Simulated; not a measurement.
Input

```yaml
crystal:
  lattice:
    - [-2.425343207, 2.425343207, 2.425343207]
    - [2.425343207, -2.425343207, 2.425343207]
    - [2.425343207, 2.425343207, -2.425343207]
  atoms:
    - { symbol: Sr, position: [0.0, 0.0, 0.0] }
hamiltonian:
  xc: revpbe
  pseudopotentials:
    kind: paw
    paw:
      Sr: "pseudopotentials/Sr.paw"
basis:
  ecutwfc: 420
  fft_grid_basis: typed
kpoints:
  mp_grid: { grid: [15, 15, 15], shift: [0, 0, 0] }
magnetization:
  spin_polarized: false
scf:
  occupations: { method: fermi_dirac, width: 0.1 }
```

Output

```
Engine: dft, aarch64-unknown-linux-gnu
Pseudopotentials: kind: paw
Pseudopotential: Sr, paw, valence charge 10, recommended cutoff 420 eV (normal) 
Functional definition: revPBE
  parameter kappa = 1.245
  parameter beta = 0.06672455060314922
  exchange = pbe_x(kappa = kappa, mu = beta*pi^2/3)
  correlation = pbe_c(beta = beta)
Crystal: 1 atoms, lattice volume = 57.066 Å³
Basis set: ecut = 420 eV, 1061 PW (Γ)
Bands: 9, of which v1, the nominal top of the filled ones, is band 5 counted from 1 (4 counted from 0)
Symmetry: 48 space group operations
Space group: Im-3m (ITA 229), of the structure as read, at distance tolerance 3.8e-5 Å
k-points: 120 of 3375
Non-local potential: Sr, projectors of the file, l = 0: 3, l = 1: 2, l = 2: 2
PAW form: soft (Blöchl's): semilocal exchange-correlation on the pseudo side does not see the compensation charge
PAW frozen core: Sr, regenerated for the run's functional, and the local potential with it (the file was generated under x = pbe(κ = 0.804, μ = 0.2195149727645171), c = pbe(β = 0.06672455060314922))
PAW one-centre angular grid: Sr, 110 points (default); XC on 64 Gauss nodes
Initial density: superposition of atomic densities (neutral atoms: chi_scale 0, normalization atom), corrected by the library's trained network
Initial wavefunctions: pseudopotential atomic-orbital guess
Functional: x = revpbe(κ = 1.245, μ = 0.2195149727645171), c = pbe(β = 0.06672455060314922)
SCF iter   1: F=—  HF=-3549.084930 eV  |F-HF|=—  |Δ(HF+E_count)|=         —  Δρ=1.14e-3  dr2=5.27e-4  ethr=1.77e-3  ⟨swp⟩=6.8  Hψ=9469  notcnv=0
SCF iter   2: F=—  HF=-3549.085939 eV  |F-HF|=—  |Δ(HF+E_count)|=   1.01e-3  Δρ=8.07e-4  dr2=2.68e-4  ethr=5.27e-6  ⟨swp⟩=2.9  Hψ=2991  notcnv=0
SCF iter   3: F=—  HF=-3549.086283 eV  |F-HF|=—  |Δ(HF+E_count)|=   3.44e-4  Δρ=2.49e-4  dr2=2.23e-5  ethr=2.68e-6  ⟨swp⟩=3.0  Hψ=1685  notcnv=0
SCF iter   4: F=—  HF=-3549.086285 eV  |F-HF|=—  |Δ(HF+E_count)|=   2.51e-6  Δρ=1.26e-4  dr2=7.12e-6  ethr=2.23e-7  ⟨swp⟩=1.0  Hψ=1080  notcnv=0
SCF iter   5: F=—  HF=-3549.086285 eV  |F-HF|=—  |Δ(HF+E_count)|=   6.03e-7  Δρ=2.44e-5  dr2=2.72e-7  ethr=7.12e-8  ⟨swp⟩=2.0  Hψ=1211  notcnv=0
SCF iter   6: F=-3549.086285 eV  HF=-3549.086285 eV  |F-HF|=3.32e-9  |Δ(HF+E_count)|=   5.24e-8  Δρ=3.31e-6  dr2=4.92e-9  ethr=1.00e-9  ⟨swp⟩=2.8  Hψ=2303  notcnv=0
SCF 1 converged in 6 iterations: F = -3549.086285 eV  dr2 = 4.92e-9
SCF converged after 6 iterations
Free energy (F): -3549.086285 eV
Harris-Foulkes:  -3549.086285 eV  (|F-HF|=3.32e-9)
Internal energy: -3549.038137 eV  (E = F + TS)
E sigma→0 (E₀):  -3549.062211 eV
Entropy (-TS):   -0.048148 eV (-48.148 meV/atom)
Fermi energy:    4.884773 eV
--- Per-component energies (eV) ---
  E_band       = -138.807822
  E_kinetic    = 241.386308
  E_local      = -780.265556  (includes V_loc(G=0)·N_el)
  E_nonlocal   = 201.979791
  E_hartree    = 198.727834
  E_xc         = -171.587913
  E_vxc        = -159.203794  (∫ρ·V_xc dr)
  E_paw        = -2699.063027  (= ΣΔE_a)
  E_vpaw       = -40.161146  (= ΣTr[D̂ρ^β])
  E_aug_tail   = -0.000001  (compensation charges beyond the density's cutoff)
  E_ewald      = -540.167587
  E_core_change = -0.047986  (= ΣΔE_core)
  E_smearing   = -0.048148  (= −TS)
  E_closure    = 0.000000  (closes the sum)
  Σ components = -3549.086285   (vs F -3549.086285, Δ=0.00e0)
```

Run time: the run behind this took 1.1 s of wall time on 2 threads (processor not recorded). The program was a development build.
